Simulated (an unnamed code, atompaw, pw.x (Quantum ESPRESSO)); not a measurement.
# pw.x on fcc W: one setting changed

Potential: PAW, atompaw 4.2.0.5, PBEsol; core [Kr] 4d10 4f14, reference 5s2 5p6 5d4 6s1.5 6p0.5; waves: 5s (bound): rc 1.55 bohr; 6s (bound): rc 2.25 bohr; 5p (bound): rc 1.35 bohr; 6p (bound): rc 2.25 bohr; 5d (bound): rc 2.00 bohr; 5d channel at 1.45 Ry: rc 2.00 bohr; local part: ultrasoft scheme with l = 3 at 0.5 Ry, radius 1.65 bohr; core correction: smooth core density matched at 1.54 bohr; augmentation: sinc compensation charge, radius 1.65 bohr; PAW radius 2.25 bohr; waves and projectors: custom polynom vanderbiltortho.

The reference run (k-mesh 14³, cutoffs 70/700 Ry, Fermi–Dirac 0.01 Ry, mixing_beta 0.4, conv_thr 1e-9, no spin) gives -0.92 GPa at 15.995 Å³/atom, where all-electron LAPW gives 0.14 GPa. This run, with its own iteration cap, changes k-mesh points per axis to 1, a wrong or extreme entry chosen on purpose.

```
&control
  calculation='scf', prefix='x', pseudo_dir='./', outdir='./tmp', tstress=.true., disk_io='none'
/
&system
  ibrav=0, nat=1, ntyp=1, ecutwfc=70, ecutrho=700, nbnd=15,
  occupations='smearing', smearing='fd', degauss=0.01
/
&electrons
  conv_thr=1e-09, mixing_beta=0.4, electron_maxstep=70
/
ATOMIC_SPECIES
W 1.0 W.UPF
CELL_PARAMETERS angstrom
  0.00000000 1.99979164 1.99979164
  1.99979164 0.00000000 1.99979164
  1.99979164 1.99979164 0.00000000
ATOMIC_POSITIONS crystal
W 0.0000 0.0000 0.0000
K_POINTS automatic
1 1 1 0 0 0
```

```bash
pw.x < W.scf.in > W.scf.out
```

Problem. How does the run end?

Solution. It converges in 12 iterations; the free energy moves by -918.8 meV/atom and the pressure by +106.59 GPa. The result is not a property of the crystal.

```
Message from routine setup:
     using ibrav=0 with symmetry is DISCOURAGED, use correct ibrav instead
     lattice parameter (alat)  =       5.3444  a.u.
     unit-cell volume          =     107.9396 (a.u.)^3
     number of electrons       =        14.00
     number of Kohn-Sham states=           15
     kinetic-energy cutoff     =      70.0000  Ry
     charge density cutoff     =     700.0000  Ry
     scf convergence threshold =      1.0E-09
     Exchange-correlation= SLA PW PSX PSC
     number of k points=     1  Fermi-Dirac smearing, width (Ry)=  0.0100
     iteration #  1     ecut=    70.00 Ry     beta= 0.40
     total energy              =    -750.85506924 Ry
     estimated scf accuracy    <       0.05723723 Ry
     iteration #  2     ecut=    70.00 Ry     beta= 0.40
     total energy              =    -750.85270905 Ry
     estimated scf accuracy    <       0.01934120 Ry
     iteration #  3     ecut=    70.00 Ry     beta= 0.40
     total energy              =    -750.85314021 Ry
     estimated scf accuracy    <       0.00005268 Ry
     [... 6 iterations left out ...]
     iteration # 10     ecut=    70.00 Ry     beta= 0.40
     total energy              =    -750.85314893 Ry
     estimated scf accuracy    <       0.00000010 Ry
     iteration # 11     ecut=    70.00 Ry     beta= 0.40
     total energy              =    -750.85314894 Ry
     estimated scf accuracy    <          1.7E-09 Ry
     iteration # 12     ecut=    70.00 Ry     beta= 0.40
     the Fermi energy is    21.5766 ev
!    total energy              =    -750.85314894 Ry
     estimated scf accuracy    <          2.8E-12 Ry
     smearing contrib. (-TS)   =      -0.03819085 Ry
     The total energy is F=E-TS. E is the sum of the following terms:
     one-electron contribution =     -11.96835753 Ry
     hartree contribution      =      18.66666332 Ry
     xc contribution           =     -19.06423193 Ry
     ewald contribution        =    -118.89640834 Ry
     one-center paw contrib.   =    -619.55262361 Ry
     convergence has been achieved in  12 iterations
          total   stress  (Ry/bohr**3)                   (kbar)     P=     1056.69
     Message from routine punch:
     Nothing written, as per user request (disk_io='none')
```

The run took about 7.2 s on one core of a shared host (AMD EPYC 9R45 96-Core Processor, 96 threads, 376 GiB, load 48).

Quantum ESPRESSO was version 7.5.
